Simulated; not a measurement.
# PtS (P-6m2): further runs

Runs on PtS. Level: PBE. Tasks: single point.

All numbers are computed with an electronic-structure code; they aren't measurements. Logs are shortened: lines on timing, memory, paths and dates and some standing lists are left out, and cuts for length are marked.

## 1. The crystal as given

The structure is hexagonal, space group P-6m2 (No. 187). The conventional cell has a = 3.529 Å, b = 3.529 Å, c = 3.444 Å, α = 90.00°, β = 90.00°, γ = 120.00°. Pt (site symmetry -6m2) is surrounded by 6 S at 2.67 Å. S (site symmetry -6m2) is surrounded by 6 Pt at 2.67 Å.

The cell comes from a database or a generator and needn't be the stable form of this composition.

## 2. Single point, PBE, 17.46 Å³/atom (volume scaled by 0.94)

File input.yaml:

```yaml
crystal:
  lattice:
    - [3.4567255309, 0.0, 0.0]
    - [-1.7283627654, 2.9936121311, 0.0]
    - [0.0, 0.0, 3.3735928578]
  atoms:
    - { symbol: Pt, position: [0.0, 0.0, 0.0] }
    - { symbol: S, position: [0.6666666667, 0.3333333333, 0.5] }
kpoints:
  mp_grid: { grid: [9, 9, 8] }
scf:
  occupations: { method: fermi_dirac, width: 0.05 }
hamiltonian:
  xc: pbe
  pseudopotentials: { kind: all_electron, lapw: { basis_error: 0.0005 } }
output:
  forces: true
  stress: true
  eigenvalues: true
```

Potentials or basis: all-electron LAPW, scalar-relativistic.

Command:

```
$ dft run input.yaml --threads 1 --pin off --max-ram 3072MiB --backend cpu --events-out ev --progress --plain --runs-dir out
```

Log:

```text
Warning: RAYON_NUM_THREADS=1 ignored (pool sized by the plan → 1); use --threads N
LAPW: plane waves up to 8.097 Å⁻¹, error target 5.0e-4 eV per atom; small_component_spin mean_spin; S in spheres of 1.134 Å, 14 of its electrons in bands, Dirac shells []; Pt in spheres of 1.479 Å, 42 of its electrons in bands, Dirac shells [] (how accurate: hamiltonian.pseudopotentials.lapw.basis_error, Limitations)
Engine: dft, aarch64-unknown-linux-gnu
Pseudopotentials: kind: all_electron
Pseudopotential: Pt, LAPW, valence charge 42, lapw/all_electron/scalar/gaussian/Pt, Koelling and Harmon's equation, gaussian nucleus
Pseudopotential: S, LAPW, valence charge 14, lapw/all_electron/scalar/gaussian/S, Koelling and Harmon's equation, gaussian nucleus
Functional definition: PBE
  parameter kappa = 0.804
  parameter beta = 0.06672455060314922
  exchange = pbe_x(kappa = kappa, mu = beta*pi^2/3)
  correlation = pbe_c(beta = beta)
Crystal: 2 atoms, lattice volume = 34.910 Å³
Basis set: ecut = 249.81319678923938 eV, 315 PW (Γ), exchange–correlation at level 2
Bands: 34, of which v1, the nominal top of the filled ones, is band 28 counted from 1 (27 counted from 0)
Symmetry: 12 space group operations
Space group: P-6m2 (ITA 187), of the structure as read, at distance tolerance 3.3e-5 Å
k-points: 60 of 648 (time reversal used)
Non-local potential: Pt, projectors of the file, none
Non-local potential: S, projectors of the file, none
Initial density: superposition of atomic densities (chi_scale 0.1, normalization cell, long waves kept (reshape's long-wave potential 0.00 eV rms))
Initial wavefunctions: plane waves of lowest kinetic energy (no species holds an atomic orbital)
Functional: x = pbe(κ = 0.804, μ = 0.2195149727645171), c = pbe(β = 0.06672455060314922)
iter 1 solved again at ethr=5.66e-4 eV; its pass at ethr=1.00e-1 eV (dr2=3.17e-1 eV) is discarded
SCF iter   1: F=—  HF=-511819.583663 eV  |F-HF|=—  |Δ(HF+E_count)|=         —  Δρ=2.60e-2  dr2=3.18e-1  ethr=5.66e-4  ⟨swp⟩=2.4  Hψ=12794  notcnv=0
preconditioner: auto → LDOS  [metal: Δε(μ)=0.068 eV  Ē_g=11.110 eV  σ=0.050 eV  W_gap=0.32  n_scr=20 (ndim 8)  ℏωp=25.1 eV  f_vac=0.059  D(μ)=0.87/eV (n_scr^D=8)  β→1.0]
iter 2 solved again at ethr=3.59e-5 eV; its pass at ethr=5.66e-4 eV (dr2=2.01e-2 eV) is discarded
SCF iter   2: F=—  HF=-511819.435252 eV  |F-HF|=—  |Δ(HF+E_count)|=   1.48e-1  Δρ=6.86e-3  dr2=2.01e-2  ethr=3.59e-5  ⟨swp⟩=2.0  Hψ=10461  notcnv=0
SCF iter   3: F=—  HF=-511819.322464 eV  |F-HF|=—  |Δ(HF+E_count)|=   1.13e-1  Δρ=2.52e-3  dr2=2.57e-3  ethr=3.59e-5  ⟨swp⟩=3.0  Hψ=6698  notcnv=0
SCF iter   4: F=—  HF=-511819.310716 eV  |F-HF|=—  |Δ(HF+E_count)|=         —  Δρ=7.30e-4  dr2=1.71e-4  ethr=4.60e-6  ⟨swp⟩=2.0  Hψ=5959  notcnv=0
the basis was enlarged: its passes take 1.7 MiB over the memory plan, 1 of 1 planned eigensolver slots
SCF iter   5: F=—  HF=-511819.310531 eV  |F-HF|=—  |Δ(HF+E_count)|=   1.85e-4  Δρ=1.96e-4  dr2=5.67e-6  ethr=3.05e-7  ⟨swp⟩=2.0  Hψ=5961  notcnv=0
SCF iter   6: F=—  HF=-511819.310547 eV  |F-HF|=—  |Δ(HF+E_count)|=   1.55e-5  Δρ=2.51e-5  dr2=1.12e-7  ethr=1.01e-8  ⟨swp⟩=3.0  Hψ=6272  notcnv=0
SCF iter   7: F=-511819.310547 eV  HF=-511819.310547 eV  |F-HF|=5.24e-10  |Δ(HF+E_count)|=   1.63e-7  Δρ=4.84e-6  dr2=5.68e-9  ethr=1.99e-10  ⟨swp⟩=3.0  Hψ=6371  notcnv=0
SCF 1 converged in 7 iterations: F = -511819.310547 eV  dr2 = 5.68e-9
SCF converged after 7 iterations
Free energy (F): -511819.310547 eV
Harris-Foulkes:  -511819.310547 eV  (|F-HF|=5.24e-10)
Internal energy: -511819.302402 eV  (E = F + TS)
E sigma→0 (E₀):  -511819.306474 eV
Entropy (-TS):   -0.008145 eV (-4.073 meV/atom)
Fermi energy:    16.779418 eV
--- Per-component energies (eV) ---
  E_band       = -4930.724096
  E_kinetic    = 579791.755486
  E_xc         = -10390.426516
  E_electrostatic = -1081220.631371  (all electrons and nuclei)
  E_smearing   = -0.008145  (= −TS)
  E_closure    = 0.000000  (closes the sum)
  E_atoms      = -511809.800272  (free atoms, spherical and without spin; not in F)
  Σ components = -511819.310547   (vs F -511819.310547, Δ=0.00e0)
  Basis errors (estimates in eV, not in F): energy 2.0e-4 per atom: plane waves 1.8e-4 (9.6e-5 summed), levels above the bands 6.7e-104, relativity 5.0e-8, radial functions 2.1e-5, core shells 1.2e-8; eigenvalues (radial functions only) 8.9e-7; not estimated: angular momenta, meshes, grids; target (lapw.basis_error) 5.0e-4; muffin-tin radii S 1.134 Å, Pt 1.479 Å
--- Forces (eV/Å), atoms counted from 1 ---
  atom   1  Pt     0.00000000    -0.00000000     0.00000000
  atom   2  S     -0.00000000     0.00000000    -0.00000000
  max |Σ_I F_I| component: 2.78e-17 eV/Å
--- Stress (GPa, compression-positive) ---
       -4.631305      -0.000000       0.000000
       -0.000000      -4.631305       0.000000
        0.000000       0.000000      -7.978411
  P = ⅓ Tr σ = -5.7470 GPa (-57.470 kbar)
--- Band table (eV; the first three rows and the last of 60) ---
  k-point 0: bands = ["-286.0763", "-286.0763", "-286.0318", "-286.0318", "-286.0049", "-190.3123", "-135.1263", "-135.1056", "-135.1056", "-81.2728", "-49.8159", "-49.8159", "-49.7800", "-49.7800", "-49.7555", "-49.7539", "-49.7537", "-35.5837", "-35.4848", "-35.4848", "1.6427", "12.4192", "12.4192", "12.5653", "14.1194", "14.5826", "14.5826", "17.2690", "17.2690", "17.4525", "24.2617", "24.6480", "24.6480", "29.9567"]
  k-point 1: bands = ["-286.0763", "-286.0763", "-286.0318", "-286.0318", "-286.0049", "-190.3123", "-135.1263", "-135.1056", "-135.1056", "-81.2727", "-49.8159", "-49.8159", "-49.7800", "-49.7800", "-49.7555", "-49.7539", "-49.7537", "-35.5876", "-35.4845", "-35.4845", "1.7912", "11.9656", "12.4888", "12.4888", "13.9624", "14.3456", "14.3456", "17.3653", "17.3653", "18.3456", "24.6482", "24.8121", "24.8121", "30.0599"]
  k-point 2: bands = ["-286.0763", "-286.0763", "-286.0318", "-286.0318", "-286.0049", "-190.3123", "-135.1263", "-135.1056", "-135.1056", "-81.2725", "-49.8159", "-49.8159", "-49.7799", "-49.7799", "-49.7556", "-49.7539", "-49.7537", "-35.5968", "-35.4837", "-35.4837", "2.1926", "10.5092", "12.6414", "12.6414", "13.9408", "13.9408", "14.3176", "17.3668", "17.3668", "19.7903", "25.1884", "25.4918", "25.4918", "28.8516"]
  k-point 59: bands = ["-286.0763", "-286.0763", "-286.0318", "-286.0318", "-286.0049", "-190.3123", "-135.1263", "-135.1056", "-135.1056", "-81.2716", "-49.8159", "-49.8159", "-49.7799", "-49.7799", "-49.7556", "-49.7538", "-49.7538", "-35.6057", "-35.5018", "-35.5005", "3.5941", "10.2472", "10.5762", "12.2895", "14.2041", "15.3190", "15.5159", "16.8775", "17.4191", "18.4263", "19.8215", "25.5733", "26.0485", "30.5334"]
```

Wall time 34 s (1 thread of Arm Neoverse V1, shared host); peak memory 0.36 GiB.

What came out:

```
Free energy            : -511819.3105 eV
Pressure               : -5.7 GPa
Band gap on the k mesh : none (metal or under the smearing width)
```

## 3. Single point, PBE, 17.83 Å³/atom (volume scaled by 0.96)

Changes to input.yaml since step 2:

```diff
@@ -2,5 +2,5 @@
   lattice:
-    - [3.4567255309, 0.0, 0.0]
-    - [-1.7283627654, 2.9936121311, 0.0]
-    - [0.0, 0.0, 3.3735928578]
+    - [3.4810694705, 0.0, 0.0]
+    - [-1.7405347352, 3.0146946013, 0.0]
+    - [0.0, 0.0, 3.3973513367]
   atoms:
```

Potentials or basis: all-electron LAPW, scalar-relativistic.

Command:

```
$ dft run input.yaml --threads 1 --pin off --max-ram 3072MiB --backend cpu --events-out ev --progress --plain --runs-dir out
```

Wall time 34 s (1 thread of Arm Neoverse V1, shared host); peak memory 0.36 GiB.

It converged, with:

- Free energy: -511819.2786 eV
- Pressure: -8.0 GPa
- Band gap on the k mesh: none (metal or under the smearing width)

## 4. Single point, PBE, 18.20 Å³/atom (volume scaled by 0.98)

Changes to input.yaml since step 3:

```diff
@@ -2,5 +2,5 @@
   lattice:
-    - [3.4810694705, 0.0, 0.0]
-    - [-1.7405347352, 3.0146946013, 0.0]
-    - [0.0, 0.0, 3.3973513367]
+    - [3.5050776048, 0.0, 0.0]
+    - [-1.7525388024, 3.0354862556, 0.0]
+    - [0.0, 0.0, 3.4207820864]
   atoms:
```

Command:

```
$ dft run input.yaml --threads 1 --pin off --max-ram 3072MiB --backend cpu --events-out ev --progress --plain --runs-dir out
```

Run time: 34 s. Hardware: 1 thread of Arm Neoverse V1, shared host; peak memory 0.36 GiB.

Results (log left out):

| Property | Result |
| --- | --- |
| Free energy | -511819.2368 eV |
| Pressure | -10.0 GPa |
| Band gap on the k mesh | none (metal or under the smearing width) |

## 5. Single point, PBE, 18.57 Å³/atom

Changes to input.yaml since step 4:

```diff
@@ -2,5 +2,5 @@
   lattice:
-    - [3.5050776048, 0.0, 0.0]
-    - [-1.7525388024, 3.0354862556, 0.0]
-    - [0.0, 0.0, 3.4207820864]
+    - [3.52876128, 0.0, 0.0]
+    - [-1.76438064, 3.05599692, 0.0]
+    - [0.0, 0.0, 3.44389618]
   atoms:
```

Command:

```
$ dft run input.yaml --threads 1 --pin off --max-ram 3072MiB --backend cpu --events-out ev --progress --plain --runs-dir out
```

It took 34 s on 1 thread of Arm Neoverse V1, shared host; peak memory 0.36 GiB.

It converged, with:

```
Free energy            : -511819.1866 eV
Pressure               : -11.7 GPa
Band gap on the k mesh : none (metal or under the smearing width)
```

## 6. Single point, PBE, 18.94 Å³/atom (volume scaled by 1.02)

Changes to input.yaml since step 5:

```diff
@@ -2,5 +2,5 @@
   lattice:
-    - [3.52876128, 0.0, 0.0]
-    - [-1.76438064, 3.05599692, 0.0]
-    - [0.0, 0.0, 3.44389618]
+    - [3.5521312411, 0.0, 0.0]
+    - [-1.7760656205, 3.0762359, 0.0]
+    - [0.0, 0.0, 3.4667041042]
   atoms:
```

Potentials or basis: all-electron LAPW, scalar-relativistic.

Command:

```
$ dft run input.yaml --threads 1 --pin off --max-ram 3072MiB --backend cpu --events-out ev --progress --plain --runs-dir out
```

It took 34 s on 1 thread of Arm Neoverse V1, shared host; peak memory 0.36 GiB.

It converged, with:

| Item | Value |
| --- | --- |
| Free energy | -511819.1290 eV |
| Pressure | -13.1 GPa |
| Band gap on the k mesh | none (metal or under the smearing width) |

## 7. Single point, PBE, 19.31 Å³/atom (volume scaled by 1.04)

Changes to input.yaml since step 6:

```diff
@@ -2,5 +2,5 @@
   lattice:
-    - [3.5521312411, 0.0, 0.0]
-    - [-1.7760656205, 3.0762359, 0.0]
-    - [0.0, 0.0, 3.4667041042]
+    - [3.5751976747, 0.0, 0.0]
+    - [-1.7875988373, 3.0962120175, 0.0]
+    - [0.0, 0.0, 3.4892158005]
   atoms:
```

Command:

```
$ dft run input.yaml --threads 1 --pin off --max-ram 3072MiB --backend cpu --events-out ev --progress --plain --runs-dir out
```

Run time: 33 s. Hardware: 1 thread of Arm Neoverse V1, shared host; peak memory 0.36 GiB.

Results (log left out):

```yaml
Free_energy: -511819.0651 eV
Pressure: -14.4 GPa
Band_gap_on_the_k_mesh: none (metal or under the smearing width)
```

## 8. Single point, PBE, 19.68 Å³/atom (volume scaled by 1.06)

Changes to input.yaml since step 7:

```diff
@@ -2,5 +2,5 @@
   lattice:
-    - [3.5751976747, 0.0, 0.0]
-    - [-1.7875988373, 3.0962120175, 0.0]
-    - [0.0, 0.0, 3.4892158005]
+    - [3.5979702484, 0.0, 0.0]
+    - [-1.7989851242, 3.1159336449, 0.0]
+    - [0.0, 0.0, 3.5114407042]
   atoms:
```

Command:

```
$ dft run input.yaml --threads 1 --pin off --max-ram 3072MiB --backend cpu --events-out ev --progress --plain --runs-dir out
```

It took 33 s on 1 thread of Arm Neoverse V1, shared host; peak memory 0.36 GiB.

The run converged. Its results:

```
Free energy            : -511818.9956 eV
Pressure               : -15.5 GPa
Band gap on the k mesh : none (metal or under the smearing width)
```

## 9. The reference run

An earlier run on the cell as given: functional PBE; potentials or basis all-electron LAPW, scalar-relativistic; cutoff 221 eV (chosen from the basis error); basis error allowed 0.001 eV/atom; k mesh 9 × 9 × 8; occupations fermi-dirac, width 0.05 eV; no spin polarisation.

- Pressure: -11.7 GPa
- Band gap on the k mesh: none (metal or under the smearing width)
- Loewdin charges: Pt +0.38; S -0.23 e
